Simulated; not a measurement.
In TbN (rock salt type) the Tb atom of the primitive cell, with all its periodic images, is moved by 0.02 Å along x.

```xyz
2
Lattice="0.0000 2.4665 2.4665 2.4665 0.0000 2.4665 2.4665 2.4665 0.0000" Properties=species:S:1:pos:R:3 pbc="T T T"
Tb    0.0200    0.0000    0.0000
N     2.4665    2.4665    2.4665
```

These are results of PBE, plane waves, PAW datasets (earlier set, tuned by hand), not measurements.

Cutoff 870 eV; k-mesh 8×8×8 Γ-centred; Fermi–Dirac smearing of 0.1 eV; no spin polarisation; no spin–orbit coupling.

Task: What force results, and what does it mean for the zone-centre vibration?

Result: The force on it along the displacement is -0.0385 eV/Å, a force constant of 1.93 eV/Å². The cell stands under a pressure of -4.1 GPa, which shifts the constant from its value at the relaxed volume. With the reduced mass of 12.87 u the zone-centre optical mode lies at 202 cm⁻¹ (6.05 THz) in this finite-step estimate.

| atom | Fx (eV/Å) | Fy (eV/Å) | Fz (eV/Å) |
| --- | --- | --- | --- |
| Tb1 | -0.0385 | 0.0000 | 0.0000 |
| N2 | 0.0385 | 0.0000 | 0.0000 |

The k-mesh is modest, so these values aren't fully converged in k. The open f shell is treated without spin here, so this is a model state and not the ground state.
